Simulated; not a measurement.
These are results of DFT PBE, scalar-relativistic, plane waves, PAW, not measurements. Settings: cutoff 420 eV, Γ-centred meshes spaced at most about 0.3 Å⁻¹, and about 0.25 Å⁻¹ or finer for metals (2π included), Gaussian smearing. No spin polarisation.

Each guess is relaxed in cell and atoms at zero pressure, on a coarse mesh first where it starts far from rest and then on a converged one. The steps can't lower the symmetry of the start, but it can rise. Energies are static (0 K, no zero-point motion).

Two unrelaxed guesses for Si4P:

A.

Space group I-43m (No. 217). a = 5.785 Å, b = 5.785 Å, c = 5.785 Å, α = 90.00°, β = 90.00°, γ = 90.00°
```csv
atom,site,symmetry,x,y,z
Si,8c,.3m,0.3287,0.6713,0.3287
P,2a,-43m,0.0000,0.0000,0.0000
```

B.

Space group P6/mmm (No. 191). a = 4.356 Å, b = 4.356 Å, c = 5.569 Å, α = 90.00°, β = 90.00°, γ = 120.00°
```json
{"atom": "Si", "site": "2c", "symmetry": "-6m2", "x": "0.3333", "y": "0.6667", "z": "0.0000"}
{"atom": "Si", "site": "2e", "symmetry": "6mm", "x": "0.0000", "y": "0.0000", "z": "0.2764"}
{"atom": "P", "site": "1a", "symmetry": "6/mmm", "x": "0.0000", "y": "0.0000", "z": "0.0000"}
```

Question: Do they relax into the same structure? If not, which is lower?

Answer: No. A ends lower, by 0.50 eV/atom. A: I-43m at 19.4 Å³/atom → Im-3m at 16.9 Å³/atom; B: P6/mmm at 18.3 Å³/atom → P6/mmm at 22.7 Å³/atom. Counting Si atoms around P (those within 1.25 times the shortest such distance or 1.15 times the sum of covalent radii, 1.27 where that leaves under three; a plus sign parts nearer from farther groups), the end of A has P 8 and the end of B has P 2+6. The end of B holds Si–Si nets (shortest 2.29 Å); in the end of A the shortest Si–Si distance is 2.77 Å, near bonding range too. End of A. Conventional cell: a = 5.533 Å. Around Si lie 2 P at 2.40 Å and 6 Si at 2.77 Å; around P lie 8 Si at 2.40 Å. End of B. Conventional cell: a = 4.373 Å, c = 6.845 Å. Around Si on a site of symmetry -6m2 lie 3 Si at 2.52 Å and 3 P at 2.52 Å; around Si on a site of symmetry 6mm lie 1 P at 2.28 Å and 1 Si at 2.29 Å; P is surrounded by 2 Si at 2.28 Å and 6 Si at 2.52 Å.

Ends held by symmetry can be saddle points. Neither end is the lowest form computed: that has space group C2/m (No. 12) and lies 0.39 eV/atom below the better end. Even the lowest of the cells shown lies +0.65 eV/atom against the elements. Some types were kept out of the candidates beforehand, so the set may lack a known form.
